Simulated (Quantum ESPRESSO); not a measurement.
## SiC (Moissanite 3C): modes at Γ and the response to a field

Which modes does SiC (Moissanite 3C) have at the zone centre?

Calculated with Quantum ESPRESSO 7.5; DFT LDA, scalar-relativistic, plane waves, GBRV ultrasoft pseudopotentials.

## Step 1: The structure

The structure is cubic, space group F-43m (No. 216). The conventional cell has a = 4.358 Å, b = 4.358 Å, c = 4.358 Å, α = 90.00°, β = 90.00°, γ = 90.00°. Nearest to Si lie 4 C at 1.89 Å. C has 4 Si at 1.89 Å nearest. Farther neighbours are not listed.

## Step 2: A first look

A cheap run with smearing and empty bands tells whether the crystal has a gap, which decides between fixed occupations and smearing later on.

Contents of probe.in:

```
&CONTROL
  calculation = 'scf'
  prefix      = 'x'
  outdir      = './tmp'
  pseudo_dir  = './pseudo'
  tprnfor     = .true.
  tstress     = .true.
  verbosity   = 'high'
/
&SYSTEM
  ibrav       = 2
  celldm(1)   = 8.23542645
  nat         = 2
  ntyp        = 2
  ecutwfc     = 55.0
  ecutrho     = 440.0
  occupations = 'smearing'
  smearing    = 'gaussian'
  degauss     = 0.01
/
&ELECTRONS
  conv_thr         = 1.0d-07
  mixing_beta      = 0.7
  electron_maxstep = 100
/
ATOMIC_SPECIES
 Si     28.0850  Si.upf
 C      12.0110  C.upf
ATOMIC_POSITIONS crystal
 Si     0.000000000   0.000000000   0.000000000
 C      0.250000000   0.250000000   0.250000000
K_POINTS automatic
 8 8 8 0 0 0
```

On the command line:

```
> OMP_NUM_THREADS=1 mpirun -n 4 pw.x -nk 4 -in probe.in > probe.out
```

What it wrote:

```text
[banners, grids, parts of the stress and lines that vanish by symmetry left out]
Program PWSCF v.7.5
     bravais-lattice index     =            2
     lattice parameter (alat)  =       8.2354  a.u.
[...]
kinetic-energy cutoff     =      55.0000  Ry
     charge density cutoff     =     440.0000  Ry
     scf convergence threshold =      1.0E-07
[...]
Exchange-correlation= SLA  PZ   NOGX NOGC
                           (   1   1   0   0   0   0   0)
[...]
24 Sym. Ops. (no inversion) found
[...]
(     0          1          0      )
                  (     0          0          1      )
[...]
(  0.0000000  1.0000000  0.0000000 )
                  (  0.0000000  0.0000000  1.0000000 )
[...]
(     1          0         -1      )
                  (     0          0         -1      )
[...]
(  0.0000000  1.0000000  0.0000000 )
[...]
(    -1          0          1      )
                  (    -1          0          0      )
[...]
(  0.0000000  0.0000000  1.0000000 )
                  (  0.0000000 -1.0000000  0.0000000 )
[...]
number of k points=    29  Gaussian smearing, width (Ry)=  0.0100
[...]
End of self-consistent calculation
[...]
the Fermi energy is     9.9634 ev
!    total energy              =     -21.20012034 Ry
[...]
convergence has been achieved in   6 iterations
[...]
atom    1 type  1   force =     0.00000000    0.00000000    0.00000000
     atom    2 type  2   force =     0.00000000    0.00000000    0.00000000
[...]
Total force =     0.000000     Total SCF correction =     0.000000
[...]
total   stress  (Ry/bohr**3)                   (kbar)     P=      -44.20
[...]
XML data file, charge density, pseudopotentials, collected wavefunctions

   JOB DONE.
```

Run time: 2.6 s. Hardware: 4 MPI ranks of Intel Xeon Platinum 8375C at 2.90GHz (Ice Lake), shared host.

This step gave:

```
volume per atom   : 10.35 Å³
pressure          : -4.42 GPa
gap on the k-mesh : 1.317 eV
```

A gap of 1.3 eV opens on this mesh, so the crystal is taken as an insulator; the start stands at -4.4 GPa.

## Step 3: Relaxation

The relaxation runs at a cutoff a fifth above that of the response, since stress converges more slowly with the basis than frequencies do. Forces and stress are brought to rest with tight thresholds.

Contents of relax.in:

```
&CONTROL
  calculation   = 'vc-relax'
  prefix        = 'x'
  outdir        = './tmp'
  pseudo_dir    = './pseudo'
  tprnfor       = .true.
  tstress       = .true.
  forc_conv_thr = 2.0d-05
  etot_conv_thr = 1.0d-07
  nstep         = 40
/
&SYSTEM
  ibrav       = 2
  celldm(1)   = 8.23542645
  nat         = 2
  ntyp        = 2
  ecutwfc     = 66
  ecutrho     = 528.0
  occupations = 'fixed'
  nbnd        = 6
/
&ELECTRONS
  conv_thr         = 1.0d-11
  mixing_beta      = 0.7
  electron_maxstep = 100
/
&IONS
/
&CELL
  press_conv_thr = 0.2
/
ATOMIC_SPECIES
 Si     28.0850  Si.upf
 C      12.0110  C.upf
ATOMIC_POSITIONS crystal
 Si     0.000000000   0.000000000   0.000000000
 C      0.250000000   0.250000000   0.250000000
K_POINTS automatic
 10 10 10 0 0 0
```

On the command line:

```
> OMP_NUM_THREADS=1 mpirun -n 4 pw.x -nk 4 -in relax.in > relax.out
```

What it wrote:

```text
[banners, grids, parts of the stress and lines that vanish by symmetry left out]
[banner, memory and clock lines left out]
Program PWSCF v.7.5

[...]
kinetic-energy cutoff     =      66.0000  Ry
     charge density cutoff     =     528.0000  Ry
     scf convergence threshold =      1.0E-11
[...]
energy convergence thresh.=      1.0E-07
     force convergence thresh. =      2.0E-05
     press convergence thresh. =      2.0E-01
     Exchange-correlation= SLA  PZ   NOGX NOGC
                           (   1   1   0   0   0   0   0)
[...]
24 Sym. Ops. (no inversion) found
[...]
number of k points=    47
[...]
End of self-consistent calculation
[...]
highest occupied, lowest unoccupied level (ev):     9.2180   10.5363
!    total energy              =     -21.20029009 Ry
[...]
convergence has been achieved in  11 iterations
[...]
atom    1 type  1   force =    -0.00000000   -0.00000000   -0.00000000
     atom    2 type  2   force =     0.00000000    0.00000000   -0.00000000
     Total force =     0.000000     Total SCF correction =     0.000000
[...]
total   stress  (Ry/bohr**3)                   (kbar)     P=      -45.10
[...]
number of bfgs steps    =   0
[...]
CELL_PARAMETERS (alat=  8.23542645)
[...]
ATOMIC_POSITIONS (crystal)
Si               0.0000000000       -0.0000000000        0.0000000000
C                0.2500000000        0.2500000000        0.2500000000
[...]
New effective cutoffs (rho, wfc):  536.14   67.01
[...]
End of self-consistent calculation
[...]
highest occupied, lowest unoccupied level (ev):     9.5086   10.8077
!    total energy              =     -21.20072035 Ry
[...]
convergence has been achieved in   8 iterations
[...]
atom    1 type  1   force =    -0.00000000   -0.00000000    0.00000000
     atom    2 type  2   force =    -0.00000000   -0.00000000    0.00000000
     Total force =     0.000000     Total SCF correction =     0.000000
[...]
total   stress  (Ry/bohr**3)                   (kbar)     P=        5.93
[...]
number of bfgs steps    =   1
[...]
CELL_PARAMETERS (alat=  8.23542645)
[...]
ATOMIC_POSITIONS (crystal)
Si               0.0000000000       -0.0000000000        0.0000000000
C                0.2500000000        0.2500000000        0.2500000000
[...]
New effective cutoffs (rho, wfc):  535.19   66.89
[...]
End of self-consistent calculation
[...]
highest occupied, lowest unoccupied level (ev):     9.4749   10.7762
!    total energy              =     -21.20072742 Ry
[...]
convergence has been achieved in   8 iterations
[...]
atom    1 type  1   force =    -0.00000000    0.00000000   -0.00000000
     atom    2 type  2   force =     0.00000000    0.00000000    0.00000000
     Total force =     0.000000     Total SCF correction =     0.000000
[...]
total   stress  (Ry/bohr**3)                   (kbar)     P=       -0.18
[...]
number of bfgs steps    =   2
[...]
small trust_radius: resetting bfgs history
[...]
CELL_PARAMETERS (alat=  8.23542645)
[...]
ATOMIC_POSITIONS (crystal)
Si               0.0000000000       -0.0000000000        0.0000000000
C                0.2500000000        0.2500000000        0.2500000000
[...]
New effective cutoffs (rho, wfc):  535.22   66.89
[...]
End of self-consistent calculation
[...]
highest occupied, lowest unoccupied level (ev):     9.4761   10.7773
!    total energy              =     -21.20072743 Ry
[...]
convergence has been achieved in   5 iterations
[...]
atom    1 type  1   force =    -0.00000000   -0.00000000   -0.00000000
     atom    2 type  2   force =     0.00000000    0.00000000    0.00000000
     Total force =     0.000000     Total SCF correction =     0.000000
[...]
total   stress  (Ry/bohr**3)                   (kbar)     P=        0.03
[...]
bfgs converged in   4 scf cycles and   3 bfgs steps
[...]
End of BFGS Geometry Optimization
     Final enthalpy           =     -21.2007274311 Ry
     File ./tmp/x.bfgs deleted, as requested
[...]
CELL_PARAMETERS (alat=  8.23542645)
[...]
ATOMIC_POSITIONS (crystal)
Si               0.0000000000       -0.0000000000        0.0000000000
C                0.2500000000        0.2500000000        0.2500000000
[...]
Final scf calculation at the relaxed structure.
[...]
kinetic-energy cutoff     =      66.0000  Ry
     charge density cutoff     =     528.0000  Ry
     scf convergence threshold =      1.0E-13
[...]
press convergence thresh. =      2.0E-01
     Exchange-correlation= SLA  PZ   NOGX NOGC
                           (   1   1   0   0   0   0   0)
[...]
24 Sym. Ops. (no inversion) found
[...]
number of k points=    47
[...]
c_bands:  1 eigenvalues not converged
[...]
End of self-consistent calculation
[...]
highest occupied, lowest unoccupied level (ev):     9.4761   10.7773
!    total energy              =     -21.20071293 Ry
[...]
convergence has been achieved in  16 iterations
[...]
atom    1 type  1   force =    -0.00000000   -0.00000000    0.00000000
     atom    2 type  2   force =     0.00000000    0.00000000   -0.00000000
     Total force =     0.000000     Total SCF correction =     0.000000
[...]
total   stress  (Ry/bohr**3)                   (kbar)     P=        0.09
[...]
XML data file, charge density, pseudopotentials, collected wavefunctions
```

Run time: 11 s. Hardware: 4 MPI ranks.

Relaxation path:

```csv
step,energy less that of the first step (eV),largest force (eV/Å),pressure (GPa),volume (Å³)
1,0.0000,0.0000,-4.51,20.69
2,-0.0059,0.0000,0.59,20.22
3,-0.0059,0.0000,-0.02,20.27
4,-0.0059,0.0000,0.00,20.27
5,-0.0058,0.0000,0.01,20.27
```

```csv
"conventional cell, symmetrised",before,after,change
a (Å),4.358,4.328,-0.7 %
b (Å),4.358,4.328,-0.7 %
c (Å),4.358,4.328,-0.7 %
volume (Å³/atom),10.35,10.14,-2.0 %
```

The relaxed structure:

```
Si C
1.0
    -2.16415    0.00000    2.16415
     0.00000    2.16415    2.16415
    -2.16415    2.16415    0.00000
Si C
1 1
Cartesian
  0.0000 0.0000 0.0000
  -1.0821 1.0821 1.0821
```

The last row of the table of steps is pw.x's closing run on a basis chosen anew for the final cell, so its energy can jump.

This step gave:

* volume per atom: 10.14 Å³
* pressure: 0.009 GPa
* gap on the k-mesh: 1.301 eV

The volume changes by -2.0 % from the cell with which this run began.

## Step 4: Ground state

Perturbation theory inherits every error of the wavefunctions, so the threshold is set near the limit of the arithmetic. With a gap, occupations are fixed, which also allows the response to an electric field.

Contents of scf.in:

```
&CONTROL
  calculation = 'scf'
  prefix      = 'x'
  outdir      = './tmp'
  pseudo_dir  = './pseudo'
  tprnfor     = .true.
  tstress     = .true.
/
&SYSTEM
  ibrav       = 2
  celldm(1)   = 8.17928965
  nat         = 2
  ntyp        = 2
  ecutwfc     = 55.0
  ecutrho     = 440.0
  occupations = 'fixed'
  nbnd        = 6
/
&ELECTRONS
  conv_thr         = 1.0d-12
  mixing_beta      = 0.7
  electron_maxstep = 100
/
ATOMIC_SPECIES
 Si     28.0850  Si.upf
 C      12.0110  C.upf
ATOMIC_POSITIONS crystal
 Si     0.000000000   0.000000000   0.000000000
 C      0.250000000   0.250000000   0.250000000
K_POINTS automatic
 12 12 12 0 0 0
```

On the command line:

```
> OMP_NUM_THREADS=1 mpirun -n 4 pw.x -nk 4 -in scf.in > scf.out
```

What it wrote:

```text
[banners, grids, parts of the stress and lines that vanish by symmetry left out]
[banner, memory and clock lines left out]
Program PWSCF v.7.5

[...]
kinetic-energy cutoff     =      55.0000  Ry
     charge density cutoff     =     440.0000  Ry
     scf convergence threshold =      1.0E-12
[...]
Exchange-correlation= SLA  PZ   NOGX NOGC
                           (   1   1   0   0   0   0   0)
[...]
24 Sym. Ops. (no inversion) found
[...]
number of k points=    72
[...]
End of self-consistent calculation
[...]
highest occupied, lowest unoccupied level (ev):     9.4761   10.7773
!    total energy              =     -21.20063059 Ry
[...]
convergence has been achieved in  13 iterations
[...]
atom    1 type  1   force =     0.00000000    0.00000000   -0.00000000
     atom    2 type  2   force =     0.00000000    0.00000000   -0.00000000
     Total force =     0.000000     Total SCF correction =     0.000000
[...]
total   stress  (Ry/bohr**3)                   (kbar)     P=        0.85
[...]
XML data file, charge density, pseudopotentials, collected wavefunctions
```

It took 3.9 s on 4 MPI ranks; 15 s of CPU time.

Read from the output:

```
pressure : 0.085 GPa
```

The cell stands at 0.085 GPa, close enough for phonons.

[end of part 1 of 4]

[Host names and launcher messages were left out of these logs when they were recorded.]

[Logs are printed without paths, hosts, clocks, repeated set-up lines and the standing remarks that a program may print on its own settings, such as how far it seeks lower states.]

[Hosts, paths, dates, database ids (printed as entryN), source tags and the programs' standing remarks are cut or masked in the printed files.]
